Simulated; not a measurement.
**How settings move the G0W0 gap of MgBr2 (fluorite)**

MgBr2 built on the fluorite prototype, relaxed with r2SCAN; one-shot G0W0 without spin-orbit coupling. Simulation only: spin-unpolarised, and no claim that this is the phase found in nature.

Space group Fm-3m (No. 225). a = 6.803 Å, b = 6.803 Å, c = 6.803 Å, α = 90.00°, β = 90.00°, γ = 90.00°
```json
{"atom": "Mg", "site": "4a", "symmetry": "m-3m", "x": "0.0000", "y": "0.0000", "z": "0.0000"}
{"atom": "Br", "site": "8c", "symmetry": "-43m", "x": "0.2500", "y": "0.7500", "z": "0.7500"}
```

Gaps are read over the mesh points alone. G0W0 here is at a finite number of bands, screening cutoff and k mesh, not at the basis limit.
```tsv
start	potentials	frequency model	mesh	empty bands	screening cutoff (eV)	Kohn-Sham gap (eV)	G0W0 gap (eV)
PBE	PAW	contour deformation	4×4×4	178	100	1.78	3.31
PBE	PAW	contour deformation	4×4×4	431	180	1.78	3.50
PBE	PAW	contour deformation	4×4×4	837	260	1.78	3.57
HSE06	PAW	contour deformation	4×4×4	431	180	2.84	4.06
r2SCAN	PAW	contour deformation	4×4×4	431	180	2.59	3.89
PBE0	PAW	contour deformation	4×4×4	431	180	3.53	4.28
PBE	PAW	Godby-Needs pole	4×4×4	431	180	1.78	3.46
PBE	PAW	contour deformation	6×6×6	127	80	1.78	3.23
PBE	norm-conserving	contour deformation	4×4×4	431	180	1.77	3.39
```

Over the mesh points the PBE gap of 1.78 eV becomes a quasiparticle gap of 3.57 eV (X to Γ), a change of +1.79 eV. Renormalisation factors Z lie between 0.75 and 0.82.

Raising bands and cutoff together moves the gap by +0.19 eV (100 to 180 eV), then +0.07 eV (180 to 260 eV); the last step is still large, so the basis limit isn't reached. Starting from HSE06 (2.84 eV against PBE's 1.78 eV) gives 4.06 eV, +0.56 eV from G0W0@PBE at the same screening cutoff. Starting from r2SCAN (2.59 eV against PBE's 1.78 eV) gives 3.89 eV, +0.39 eV from G0W0@PBE at the same screening cutoff. Starting from PBE0 (3.53 eV against PBE's 1.78 eV) gives 4.28 eV, +0.78 eV from G0W0@PBE at the same screening cutoff. The Godby-Needs plasmon pole differs from contour deformation by -0.04 eV. Norm-conserving potentials (wave cutoff 1143 eV against 420 eV) shift the quasiparticle gap by -0.11 eV and the PBE gap by -0.01 eV. r2SCAN runs take a wave cutoff of 500 eV.

Run times: 9 timed runs behind this (inputs of 3 atoms) needed 13 to 69 s of wall time each (median 24 s), on one NVIDIA H100 GPU, with 2 threads of AMD EPYC 7R13 (Zen 3). The hosts were shared, and the program was a development build.
